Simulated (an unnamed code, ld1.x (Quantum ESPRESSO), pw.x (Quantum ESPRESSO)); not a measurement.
# Equation-of-state test of one ultrasoft potential (F)

| Item | Value |
| --- | --- |
| Element | fluorine |
| Generator | ld1.x (Quantum ESPRESSO) 7.5 |
| Type | ultrasoft |
| Functional | PBE |
| Relativity | scalar-relativistic |
| Frozen core | [He] |
| Valence charge | 7 |
| Reference configuration | 2s1.75 2p5.25 |
| Partial waves | 2s (bound): rcut 0.76, rcutus 1.04 bohr; 2s channel at -1.7 Ry: rcut 0.76, rcutus 1.04 bohr; 2p (bound): rcut 1.46, rcutus 1.52 bohr; 2p channel at 0.75 Ry: rcut 1.46, rcutus 1.52 bohr; 3d channel at 0.5 Ry: rcut 1.26, rcutus 1.60 bohr |
| Local potential | all-electron potential smoothed inside 1.26 bohr (lloc = -2) |
| Core correction | Bessel-smoothed model core inside 0.75 bohr |
| Augmentation charge | PSQ, radius 0.76 bohr |

Atomic tests: cutoffs needed: 35 Ry and 55 Ry (the cutoffs (Ry, on a coarse ladder) from which the occupation-weighted sum of valence levels, in a spherical-Bessel basis at the reference potential, stays within 10 and 1 mRy of its value at 400 Ry); ghost test: no extra level below or beside the all-electron valence levels (s, p, d, f tested) (spherical-Bessel basis up to 400 Ry, 20 bohr box); largest excitation error: -27 meV (all-electron minus pseudo) for 2s2 2p3, out of 7 test configurations.

Crystal test: diamond F in pw.x 7.5, no spin, 9³ k-points, Fermi–Dirac smearing 0.01 Ry, cutoffs 70/900 Ry. The reference is all-electron LAPW (unnamed code) with the same functional, mesh and smearing; V0 and B0 come from Birch–Murnaghan fits to the pressures at five volumes. Errors are pseudo minus all-electron; Δ is the rms difference of the E(V) curves that follow from these fits, minima aligned, over ±6 % about the mean V0. Mesh and smearing are coarse, so the numbers serve the comparison and aren't converged zero-temperature values; the lattice is a test structure that the element need not adopt.

```csv
V (Å³/atom),P all-electron (GPa),P pseudo (GPa)
14.052,2.06,2.09
14.422,0.94,0.97
14.792,-0.01,0.02
15.162,-0.82,-0.80
15.532,-1.51,-1.49
```

All-electron: a0 = 4.909 Å (V0 = 14.79 Å³/atom), B0 = 35.2 GPa.

Pseudopotential: mean pressure error (GPa): +0.02; a0 (Å): 4.910; a0 error (%): +0.02; B0 error (%): -0.1; Δ (meV/atom): 0.1.

Q: At the middle volume, how do free energy and pressure move when the wave cutoff is lowered (ecutrho held at 900 Ry)?

A:

```tsv
cutoff (Ry)	shift of F (meV/atom)	shift of P (GPa)
32	+171.9	-7.68
42	+45.4	-1.39
56	+4.9	-0.48
```

Input at the middle volume:

```
&control
  calculation='scf', prefix='x', pseudo_dir='./', outdir='./tmp', tstress=.true., disk_io='low'
/
&system
  ibrav=0, nat=2, ntyp=1, ecutwfc=70, ecutrho=900, nbnd=15,
  occupations='smearing', smearing='fd', degauss=0.01
/
&electrons
  conv_thr=1e-09, mixing_beta=0.4, electron_maxstep=70
/
ATOMIC_SPECIES
F 1.0 F.UPF
CELL_PARAMETERS angstrom
  0.00000000 2.45475959 2.45475959
  2.45475959 0.00000000 2.45475959
  2.45475959 2.45475959 0.00000000
ATOMIC_POSITIONS crystal
F 0.0000 0.0000 0.0000
F 0.2500 0.2500 0.2500
K_POINTS automatic
9 9 9 0 0 0
```

```bash
pw.x < F.scf.in > F.scf.out
```

Lines of the output:

```
Message from routine setup:
     using ibrav=0 with symmetry is DISCOURAGED, use correct ibrav instead
     lattice parameter (alat)  =       6.5603  a.u.
     unit-cell volume          =     199.6427 (a.u.)^3
     number of electrons       =        14.00
     number of Kohn-Sham states=           15
     kinetic-energy cutoff     =      70.0000  Ry
     charge density cutoff     =     900.0000  Ry
     scf convergence threshold =      1.0E-09
     Exchange-correlation= PBE
     number of k points=    35  Fermi-Dirac smearing, width (Ry)=  0.0100
     iteration #  1     ecut=    70.00 Ry     beta= 0.40
     total energy              =     -96.83840173 Ry
     estimated scf accuracy    <       0.00082495 Ry
     iteration #  2     ecut=    70.00 Ry     beta= 0.40
     total energy              =     -96.83832283 Ry
     estimated scf accuracy    <       0.00028270 Ry
     iteration #  3     ecut=    70.00 Ry     beta= 0.40
     total energy              =     -96.83833074 Ry
     estimated scf accuracy    <       0.00000054 Ry
     iteration #  4     ecut=    70.00 Ry     beta= 0.40
     total energy              =     -96.83833122 Ry
     estimated scf accuracy    <       0.00000013 Ry
     iteration #  5     ecut=    70.00 Ry     beta= 0.40
     total energy              =     -96.83833124 Ry
     estimated scf accuracy    <       0.00000007 Ry
     iteration #  6     ecut=    70.00 Ry     beta= 0.40
     total energy              =     -96.83833126 Ry
     estimated scf accuracy    <          3.4E-09 Ry
     iteration #  7     ecut=    70.00 Ry     beta= 0.40
     the Fermi energy is    -3.4375 ev
!    total energy              =     -96.83833126 Ry
     estimated scf accuracy    <          1.5E-10 Ry
     smearing contrib. (-TS)   =      -0.02160187 Ry
     The total energy is F=E-TS. E is the sum of the following terms:
     one-electron contribution =     -55.63391492 Ry
     hartree contribution      =      34.07890801 Ry
     xc contribution           =     -18.36084794 Ry
     ewald contribution        =     -56.90087455 Ry
     convergence has been achieved in   7 iterations
          total   stress  (Ry/bohr**3)                   (kbar)     P=        0.17
```

The run at the middle volume (35 k-points, 7 iterations) took about 20 s on one core of a shared host (Neoverse-V1, 32 threads, 247 GiB, load 20).
